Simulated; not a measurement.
**Cr₂PbO₃: competing structures**

Computed with DFT PBE, scalar-relativistic, plane waves, PAW. All cells share a 420 eV cutoff and Γ-centred k meshes spaced at most about 0.3 Å⁻¹ (about 0.25 or finer for metals, 2π included). Spin is collinear in cells that carry moments; the others ran without spin or lost their moments.

Formation energies are uncorrected and refer to the elements' standard structures at the same level (O₂ as a molecule).

These are static total energies at zero pressure. The comparison covers the computed candidates alone. No dispersion correction is applied, so the spacing and binding between layers, chains or molecules are poorly described (P4/mmm), and this can change margins and order among such cells. Spin–orbit coupling, which can matter for Pb, is left out. In such compounds of Cr a zero gap at this level may well be an artefact, since no Hubbard U is applied. Another magnetic order may lie lower.

Invented guesses were relaxed alike, and ends that match in structure, energy and magnetic state were merged. ΔE counts from the first row. Coordination counts O atoms around Cr and Pb (those within 1.25 times the shortest such distance or 1.15 times the sum of covalent radii; a plus sign parts nearer from farther groups; the shortest distance is added where it is long for a bond; a slash parts the counts of unlike sites).

```json
{"#": "1", "reached from": "random cell", "type and space group": "P4mm (No. 99)", "atoms": "6", "Å³/atom": "15.0", "coordination": "Cr 4/5, Pb 4+4 from 2.8 Å", "ΔE (meV/atom)": "0", "gap on mesh (eV)": "0.00", "moments": "opposed, 2.4 μB"}
{"#": "2", "reached from": "random cell", "type and space group": "P4/mmm (No. 123)", "atoms": "6", "Å³/atom": "15.6", "coordination": "Cr 1+4, Pb 2 from 3.5 Å", "ΔE (meV/atom)": "166", "gap on mesh (eV)": "0.00", "moments": "parallel, 2.1 μB"}
{"#": "3", "reached from": "random cell", "type and space group": "P4mm (No. 99)", "atoms": "6", "Å³/atom": "14.6", "coordination": "Cr 4/1+4, Pb 4 from 2.7 Å", "ΔE (meV/atom)": "217", "gap on mesh (eV)": "0.00", "moments": "none"}
```

The lowest: Space group P4mm (No. 99), tetragonal, a = 3.887 Å, c = 5.961 Å. Cr on its first site has 1 O at 1.85 Å and 4 O at 2.00 Å; Cr on its second site has 4 O at 1.96 Å, 4 Cr at 2.84 Å and 2 Pb at 2.95–3.01 Å; around Pb lie 4 O at 2.78 Å and 2 Cr at 2.95–3.01 Å; O on a site of symmetry 2mm is surrounded by 4 Cr at 1.96–2.00 Å; around O on a site of symmetry 4mm lie 1 Cr at 1.85 Å and 4 Pb at 2.78 Å. Its energy over the elements is −1.23 eV/atom. It lies below the elements, which doesn't yet make it stable against other compounds or structures. An observed structure of this formula, if there is one, may be missing.

```xyz
6
Lattice="3.8870 0.0000 0.0000 0.0000 3.8870 0.0000 0.0000 0.0000 5.9611" Properties=species:S:1:pos:R:3 pbc="T T T"
Cr    1.9435    1.9435    0.9192
Cr    0.0000    0.0000    0.2032
Pb    0.0000    0.0000    3.2178
O     1.9435    0.0000    0.4464
O     0.0000    1.9435    0.4464
O     1.9435    1.9435    2.7695
```

The second: Space group P4/mmm (No. 123), tetragonal, a = 2.875 Å, c = 11.346 Å. Cr has 1 O at 1.76 Å and 4 O at 2.07 Å; Pb is surrounded by 4 Pb at 2.88 Å; around O on a site of symmetry 4mm lie 4 Cr at 2.07 Å; around O on a site of symmetry 4/mmm lie 2 Cr at 1.76 Å. Counting O atoms around Cr and Pb, the first has Cr 4/5, Pb 4+4 from 2.8 Å and the second has Cr 1+4, Pb 2 from 3.5 Å. Cells relaxed within their symmetry can be saddle points.

```
Cr Pb O
1.0
     2.87510    0.00000    0.00000
     0.00000    2.87510    0.00000
     0.00000    0.00000   11.34615
Cr Pb O
2 1 3
Direct
  0.00000 0.00000 0.84447
  0.00000 0.00000 0.15554
  0.50000 0.50000 0.50000
  0.50000 0.50000 0.81231
  0.50000 0.50000 0.18769
  0.00000 0.00000 0.00000
```

Some structure types and database cells were kept out of the candidates from the start, so a known form may be missing.
